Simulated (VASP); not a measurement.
## A VASP 6.6.1 single-point calculation on MgTe

INCAR

```
IBRION = -1
LCHARG = .FALSE.
PREC = Accurate
NELM = 120
SIGMA = 0.02
ENCUT = 520
LWAVE = .FALSE.
LREAL = .FALSE.
LASPH = .TRUE.
ISMEAR = -1
GGA = PE
EDIFF = 1E-7
ISPIN = 2
ISIF = 2
NSW = 0
MAGMOM = 1 1
NBANDS = 11
```

KPOINTS

```
KPOINTS created by Atomic Simulation Environment
0
Gamma
8 8 8
0 0 0
```

POSCAR

```
Mg Te
 1.0000000000000000
     0.0000000000000000    2.9754042787118458    2.9754042787118458
     2.9754042787118458   -0.0000000000000000    2.9754042787118458
     2.9754042787118458    2.9754042787118458    0.0000000000000000
 Mg  Te
   1   1
Cartesian
  0.0000000000000000 -0.0000000000000000 -0.0000000000000000
  2.9754042787118462  2.9754042787118462  2.9754042787118462
```

The recommended PBE PAW datasets give the neutral cell 8 valence electrons.

Command

```
mpirun -np 1 vasp_std
```

Q: Predict the outcome of this run.

A: It converged. Results: pressure 0.5 GPa; magnetic moment of the cell 0.00 μB.

OSZICAR

```
N       E                     dE             d eps       ncg     rms          rms(c)
DAV:   1     0.206081983980E+02    0.20608E+02   -0.32435E+03  1308   0.576E+02
DAV:   2    -0.483366504567E+01   -0.25442E+02   -0.24183E+02  1615   0.832E+01
DAV:   3    -0.603306742363E+01   -0.11994E+01   -0.11967E+01  1592   0.192E+01
DAV:   4    -0.604500339523E+01   -0.11936E-01   -0.11935E-01  1505   0.228E+00
DAV:   5    -0.604522007988E+01   -0.21668E-03   -0.21668E-03  1510   0.291E-01    0.460E+00
DAV:   6    -0.628732094209E+01   -0.24210E+00   -0.37198E-01  1351   0.260E+00    0.238E+00
DAV:   7    -0.627135878158E+01    0.15962E-01   -0.10253E-01  1399   0.146E+00    0.186E+00
DAV:   8    -0.627292030559E+01   -0.15615E-02   -0.19011E-02  1418   0.691E-01    0.946E-01
DAV:   9    -0.627339317233E+01   -0.47287E-03   -0.17198E-03  1383   0.246E-01    0.376E-01
DAV:  10    -0.627335506120E+01    0.38111E-04   -0.12149E-03  1365   0.176E-01    0.863E-02
DAV:  11    -0.627338165773E+01   -0.26597E-04   -0.89461E-05  1428   0.707E-02    0.477E-02
DAV:  12    -0.627338312741E+01   -0.14697E-05   -0.22498E-06  1459   0.994E-03    0.216E-02
DAV:  13    -0.627338515137E+01   -0.20240E-05   -0.59877E-06  1323   0.165E-02    0.712E-03
DAV:  14    -0.627338565351E+01   -0.50214E-06   -0.83201E-07  1393   0.750E-03    0.128E-03
DAV:  15    -0.627338567496E+01   -0.21456E-07   -0.27860E-08   833   0.132E-03
   1 F= -.62733857E+01 E0= -.62733856E+01  d E =-.170373E-06  mag=     0.0000
```

Standard output (part)

```
POSCAR found type information on POSCAR MgTe
 POSCAR found :  2 types and       2 ions
 LDA part: xc-table for (Slater+PW92), standard interpolation
 POSCAR, INCAR and KPOINTS ok, starting setup
 WAVECAR not read
 entering main loop
```

On sound settings PBE gives a gap of 0.43 eV on its mesh and a pressure of 0.5 GPa for the intended cell.

Time and hardware: the VASP run behind this (2 atoms in its input) needed 31 s on one MPI rank of Intel Xeon Platinum 8488C. The host was shared, so the time is rough.
